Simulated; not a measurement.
What does the program print for the nuclei with this input?

The cell is a diffraction structure from the COD, ions relaxed with PBE at fixed cell.

```yaml
crystal:
  lattice:
    - [7.8163, 0.0, 0.0]
    - [-3.90815, 6.7691143636, 0.0]
    - [0.0, 0.0, 8.02294]
  atoms:
    - { symbol: Sc, position: [0.5, 0.0, 0.0] }
    - { symbol: Sc, position: [0.5, 0.5, 0.5] }
    - { symbol: Sc, position: [0.0, 0.5, 0.0] }
    - { symbol: Sc, position: [0.5, 0.0, 0.5] }
    - { symbol: Sc, position: [0.5, 0.5, 0.0] }
    - { symbol: Sc, position: [0.0, 0.5, 0.5] }
    - { symbol: F, position: [0.5074875154, 0.4925124846, 0.25] }
    - { symbol: F, position: [0.0149750309, 0.5074875154, 0.75] }
    - { symbol: F, position: [0.5074875154, 0.0149750309, 0.25] }
    - { symbol: F, position: [0.4925124846, 0.5074875154, 0.75] }
    - { symbol: F, position: [0.9850249691, 0.4925124846, 0.25] }
    - { symbol: F, position: [0.4925124846, 0.9850249691, 0.75] }
    - { symbol: F, position: [0.424536269, 0.2122681345, 0.9915234406] }
    - { symbol: F, position: [0.2122681345, 0.424536269, 0.4915234406] }
    - { symbol: F, position: [0.7877318655, 0.2122681345, 0.9915234406] }
    - { symbol: F, position: [0.575463731, 0.7877318655, 0.4915234406] }
    - { symbol: F, position: [0.7877318655, 0.575463731, 0.9915234406] }
    - { symbol: F, position: [0.2122681345, 0.7877318655, 0.4915234406] }
    - { symbol: F, position: [0.7877318655, 0.575463731, 0.5084765594] }
    - { symbol: F, position: [0.575463731, 0.7877318655, 0.0084765594] }
    - { symbol: F, position: [0.7877318655, 0.2122681345, 0.5084765594] }
    - { symbol: F, position: [0.2122681345, 0.424536269, 0.0084765594] }
    - { symbol: F, position: [0.424536269, 0.2122681345, 0.5084765594] }
    - { symbol: F, position: [0.2122681345, 0.7877318655, 0.0084765594] }
kpoints:
  mp_grid: { grid: [3, 3, 3] }
scf:
  occupations: { method: fermi_dirac, width: 0.02 }
hamiltonian:
  xc: r2scan
  pseudopotentials: { kind: paw }
output:
  forces: true
  stress: true
  populations: true
  efg: { quadrupole_moments_barn: { Sc: -0.22 }, contact_densities: true }
  write_density: true
  write_potential: true
  elf: true
  volumetric_format: npy
```

```sh
dft run input.yaml --threads 1 --pin off --max-ram 3072MiB --backend cpu --events-out ev --progress --plain --runs-dir out
```

Of the output, the block on the nuclei alone is shown; the set-up, the SCF iterations, energies, forces and stress are cut. One atom of each set with nearly equal values is shown.

```
--- PAW observables at the nuclei: V_zz in 10²¹ V/m², potentials from the cell's mean, atoms counted from 1 ---
  atom   1  Sc V_zz =    +0.487301   η = 0.3188   by run symmetry: allowed   C_q = -2.5922 MHz
            electrostatic potential = -2360.598587 V   contact ρ = 48503.182561 e/Å³
  atom   7  F  V_zz =    +5.679247   η = 0.0786   by run symmetry: allowed
            electrostatic potential = -733.261895 V   contact ρ = 3119.665222 e/Å³
  atom  13  F  V_zz =    +5.320835   η = 0.1387   by run symmetry: allowed
            electrostatic potential = -733.336108 V   contact ρ = 3119.779759 e/Å³
```

Hardware: 1 thread of Arm Neoverse V2 (aarch64; 8 cores open to the job, memory cap 3.0 GiB, no GPU), a shared host with a load of 0.4 a core. Wall time 52 s, CPU time 53 s, peak memory 1.7 GiB.
